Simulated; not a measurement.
Input

```yaml
crystal:
  lattice:
    - [3.3471163503, 0.0, 0.0]
    - [-1.6735581752, 2.8986877888, 0.0]
    - [0.0, 0.0, 5.243782442]
  atoms:
    - { symbol: Sc, position: [0.3333333333, 0.6666666667, 0.25] }
    - { symbol: Sc, position: [0.6666666667, 0.3333333333, 0.75] }
hamiltonian:
  xc: revpbe
  pseudopotentials:
    kind: paw
    paw:
      Sc: "pseudopotentials/Sc.paw"
basis:
  ecutwfc: 420
  fft_grid_basis: typed
kpoints:
  mp_grid: { grid: [18, 18, 10], shift: [0, 0, 0] }
magnetization:
  spin_polarized: false
scf:
  occupations: { method: fermi_dirac, width: 0.1 }
output:
  stress: true
```

Terminal output

```
Engine: dft, aarch64-unknown-linux-gnu
Pseudopotentials: kind: paw
Pseudopotential: Sc, paw, valence charge 11, recommended cutoff 420 eV (normal) 
Functional definition: revPBE
  parameter kappa = 1.245
  parameter beta = 0.06672455060314922
  exchange = pbe_x(kappa = kappa, mu = beta*pi^2/3)
  correlation = pbe_c(beta = beta)
Crystal: 2 atoms, lattice volume = 50.876 Å³
Basis set: ecut = 420 eV, 977 PW (Γ)
Bands: 15, of which v1, the nominal top of the filled ones, is band 11 counted from 1 (10 counted from 0)
Symmetry: 24 space group operations
Space group: P63/mmc (ITA 194), of the structure as read, at distance tolerance 3.7e-5 Å
k-points: 222 of 3240
Non-local potential: Sc, projectors of the file, l = 0: 3, l = 1: 2, l = 2: 3, l = 3: 1
PAW form: soft (Blöchl's): semilocal exchange-correlation on the pseudo side does not see the compensation charge
PAW frozen core: Sc, regenerated for the run's functional, and the local potential with it (the file was generated under x = pbe(κ = 0.804, μ = 0.2195149727645171), c = pbe(β = 0.06672455060314922))
PAW one-centre angular grid: Sc, 590 points (default); XC on 64 Gauss nodes
Initial density: superposition of atomic densities (neutral atoms: chi_scale 0, normalization atom), corrected by the library's trained network
Initial wavefunctions: pseudopotential atomic-orbital guess
Functional: x = revpbe(κ = 1.245, μ = 0.2195149727645171), c = pbe(β = 0.06672455060314922)
SCF iter   1: F=—  HF=-4277.900291 eV  |F-HF|=—  |Δ(HF+E_count)|=         —  Δρ=2.22e-3  dr2=2.16e-3  ethr=1.77e-3  ⟨swp⟩=3.1  Hψ=13745  notcnv=0
SCF iter   2: F=—  HF=-4277.900183 eV  |F-HF|=—  |Δ(HF+E_count)|=   1.08e-4  Δρ=1.44e-3  dr2=1.04e-3  ethr=9.82e-6  ⟨swp⟩=1.0  Hψ=5107  notcnv=0
SCF iter   3: F=—  HF=-4277.900438 eV  |F-HF|=—  |Δ(HF+E_count)|=   2.56e-4  Δρ=9.33e-5  dr2=3.92e-6  ethr=4.74e-6  ⟨swp⟩=2.1  Hψ=4218  notcnv=0
SCF iter   4: F=—  HF=-4277.900438 eV  |F-HF|=—  |Δ(HF+E_count)|=   8.83e-8  Δρ=1.89e-5  dr2=7.04e-8  ethr=1.78e-8  ⟨swp⟩=2.3  Hψ=4719  notcnv=0
iter 5 did not close the SCF: its close was put off for the readings that it lacked (scf_convergence_deferred on its scf_iter line)
SCF iter   5: F=-4277.900438 eV  HF=-4277.900438 eV  |F-HF|=1.21e-9  |Δ(HF+E_count)|=   1.10e-7  Δρ=3.19e-6  dr2=3.48e-9  ethr=3.20e-10  ⟨swp⟩=2.0  Hψ=5473  notcnv=0
SCF iter   6: F=-4277.900438 eV  HF=-4277.900438 eV  |F-HF|=1.97e-10  |Δ(HF+E_count)|=  3.22e-10  Δρ=8.65e-7  dr2=3.80e-10  ethr=1.58e-11  ⟨swp⟩=1.0  Hψ=10245  notcnv=0
SCF 1 converged in 6 iterations: F = -4277.900438 eV  dr2 = 3.80e-10
SCF converged after 6 iterations
Free energy (F): -4277.900438 eV
Harris-Foulkes:  -4277.900438 eV  (|F-HF|=1.97e-10)
Internal energy: -4277.771601 eV  (E = F + TS)
E sigma→0 (E₀):  -4277.836020 eV
Entropy (-TS):   -0.128837 eV (-64.419 meV/atom)
Fermi energy:    8.985604 eV
--- Per-component energies (eV) ---
  E_band       = -345.742523
  E_kinetic    = 519.781107
  E_local      = -1711.438072  (includes V_loc(G=0)·N_el)
  E_nonlocal   = 164.631529
  E_hartree    = 584.722643
  E_xc         = -208.241472
  E_vxc        = -257.091252  (∫ρ·V_xc dr)
  E_paw        = -1916.521729  (= ΣΔE_a)
  E_vpaw       = -231.070242  (= ΣTr[D̂ρ^β])
  E_aug_tail   = 0.000021  (compensation charges beyond the density's cutoff)
  E_ewald      = -1710.629926
  E_core_change = -0.075702  (= ΣΔE_core)
  E_smearing   = -0.128837  (= −TS)
  E_closure    = 0.000000  (closes the sum)
  Σ components = -4277.900438   (vs F -4277.900438, Δ=0.00e0)
--- Stress (GPa, compression-positive) ---
        0.000887      -0.000000       0.000000
       -0.000000       0.000887      -0.000000
        0.000000      -0.000000      -0.001124
  P = ⅓ Tr σ = 0.0002 GPa (0.002 kbar)
```

A run of the revPBE equation of state behind this (2 atoms in its input) took 3.3 s of wall time on 4 threads (processor not recorded). The program was a development build.
